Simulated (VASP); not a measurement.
Here is a VASP 6.6.1 calculation.

File INCAR:

```
ALGO     = Fast           # electronic algorithm
EDIFF    = 1E-7           # SCF threshold, eV
EDIFFG   = -0.01          # ionic threshold
ENCUT    = 600            # plane-wave cutoff, eV
GGA      = PE             # functional
IBRION   = 2              # ionic algorithm
ISIF     = 3              # what is computed and relaxed
ISMEAR   = 0              # smearing method
LASPH    = True           # aspherical terms in the spheres
LCHARG   = False          # write CHGCAR
LREAL    = False          # projectors in reciprocal space
LWAVE    = False          # write WAVECAR
NELM     = 100            # most SCF steps
NSW      = 100            # ionic steps
PREC     = Accurate       # precision mode
SIGMA    = 0.02           # smearing width, eV
```

KPOINTS

```
k-points
0
Gamma
  9 9 4
```

POSCAR

```
BeSe
1.0
    3.6508817170      0.0000000000      0.0000000000
   -1.8254408585      3.1617563132      0.0000000000
    0.0000000000      0.0000000000      6.0168540250
Be Se
2 2
Direct
    0.3333333333      0.6666666667      0.9370545177
    0.6666666667      0.3333333333      0.4370545177
    0.6666666667      0.3333333333      0.0629454823
    0.3333333333      0.6666666667      0.5629454823
```

Potentials or basis: VASP PAW PBE potentials, release 64 (Be, Se).

The run is started by

```sh
$ cat potpaw_PBE.64/Be/POTCAR potpaw_PBE.64/Se/POTCAR > POTCAR
$ mpirun -np 1 vasp_std > vasp.out
```

What does it give for the relaxed cell?

a = 3.654 Å, b = 3.654 Å, c = 6.024 Å, α = 90.00°, β = 90.00°, γ = 120.00°.

Predict the space group after relaxing (to 0.05 Å).

P6_3mc (No. 186).

What does it give for the band gap on the k mesh?

3.33 eV, indirect (least direct gap 3.94 eV).

Predict the relaxed volume.

17.42 Å³/atom.

Forces on the atoms (eV/Å):
```
Be   0.000  0.000 -0.002
Be   0.000  0.000 -0.002
Se   0.000  0.000  0.002
Se   0.000  0.000  0.002
```

Caveat: an odd mesh through Γ misses points on the zone boundary, where band edges often lie. Expect the measured gap to be larger: semilocal functionals such as PBE lack the derivative discontinuity.

Run time: the PBE cell relaxation behind this (4 atoms in its input) took 61 s of wall time on one MPI rank of Intel Xeon Platinum 8259CL (Skylake/Cascade Lake). The host was shared with other jobs.
